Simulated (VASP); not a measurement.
Crystal: PdS2.

```xyz
3
Lattice="3.5141 0.0000 0.0000 -1.7570 3.0433 0.0000 0.0000 0.0000 5.6689" Properties=species:S:1:pos:R:3 pbc="T T T"
Pd    0.0000    0.0000    0.0000
S     0.0000    2.0288    1.4286
S     1.7570    1.0144    4.2403
```

The cell comes from a database or a generator and needn't be the stable form of this composition.

Base run:

| Quantity | Value |
| --- | --- |
| Program | VASP 6.6.1 |
| Functional | r2SCAN |
| Potentials or basis | VASP PAW PBE potentials, release 64 (Pd, S) |
| Cutoff | 520 eV |
| k mesh | 6 × 6 × 4 |
| Occupations | gaussian, width 0.05 eV |
| Spin | collinear spin, ferromagnetic start |
| Starting moments | [0.5, 0.0, 0.0] μB |
| Fixed moment | 1 μB |
| Hubbard terms | Pd d U = 2 eV |

Its results: pressure -8.1 GPa; net moment 1.00 μB per cell; largest force 1.048 eV/Å.

Q: The run is repeated on the same cell with these changes: fixed moment from 1 μB to none; further incar settings from ALGO = Normal; EDIFF = 1e-06 to ALGO = Normal; EDIFF = 1e-06; NBANDS = 22. What comes out?

A: Pressure -9.4 GPa; net moment 0.00 μB per cell; largest force 1.677 eV/Å.

Caveats: the PAW data sets were made with another functional, which shifts forces and pressure a little; the total moment is fixed, so each spin has its own Fermi level (some runs).

Of two timed runs behind this (r2SCAN+U single point; inputs of 3 atoms), the shorter needed 1.9 min of wall time and the longer 2.7 min, on one MPI rank of Intel Xeon Platinum 8488C (Sapphire Rapids). Launch command: `mpirun -np 1 vasp_std > vasp.out`. The hosts were shared, so the times are rough.
